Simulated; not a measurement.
The elements of this relaxed trial crystal are hidden behind letters.

```
lattice vectors (Å)
  -1.7778    1.7778    7.5478
   1.7778   -1.7778    7.5478
   1.7778    1.7778   -7.5478
fractional positions
X 0.3354 0.3354 0.0000
X 0.6646 0.6646 0.0000
Z 0.0000 0.0000 0.0000
Q 0.9205 0.4205 0.5000
Q 0.2500 0.7500 0.5000
Q 0.5795 0.0795 0.5000
Q 0.7500 0.2500 0.5000
Q 0.0795 0.5795 0.5000
Q 0.4205 0.9205 0.5000
```

The calculation used an electronic-structure code, DFT PBE, scalar-relativistic, plane waves, PAW. The final run on the 9-atom cell used 420 eV, a Γ-centred 10×10×10 mesh, 0.02 eV smearing and no spin polarisation.

```
Space group                                 : I4/mmm (No. 139)
Conventional cell                           : a = 3.556 Å, c = 15.096 Å
Volume per atom                             : 10.60 Å³
Density                                     : 5.68 g/cm³
Energy over the elements                    : −3.113 eV/atom
Gap on the 10×10×10 mesh of the 9-atom cell : 1.45 eV
```

Energies are uncorrected and count from the elements' standard states at the same level.

Question: X is a d-block element of period 5, Z is a d-block element of period 4 and Q is a p-block element of period 2. Which elements are they?

Answer: X = Zr, Z = Ti, Q = O, so the formula is Zr2TiO6. Density times volume gives a mean mass of 5.68 × 10.60/1.6605 = 36.3 u per atom, and this set has 36.3 u. Zr is surrounded by 8 O at 2.19–2.20 Å and 4 Ti at 3.53 Å; Ti has 8 O at 2.14 Å and 8 Zr at 3.53 Å; around O on a site of symmetry 2mm lie 2 Ti at 2.14 Å, 2 Zr at 2.19 Å and 6 O at 2.40–2.57 Å; 1 more site not described. Other sets within the hints have nearly the same mass, so mass alone doesn't settle it; this one was computed.

Kohn–Sham gaps at this level usually fall short of measured ones. Symmetry constrained the relaxation, so the result can be a saddle point. Another cell of Zr2TiO6 relaxed alike, in C2, lies 27 meV/atom lower, so this cell isn't the stable form at this level.

Wall times with 9 atoms in the input, where recorded: PBE single point, 32 s; PBE cell relaxation (3 runs), 65 s to 5.2 min each. They ran on one thread of Arm Neoverse V2. Launch command: `dft run input.yaml --threads 1 --pin off --max-ram 2560MiB --backend cpu --events-out ev --progress --plain --runs-dir out`. The times give a sense of scale, and aren't a controlled comparison. The hosts were shared, so the times are rough. The program was a development build.
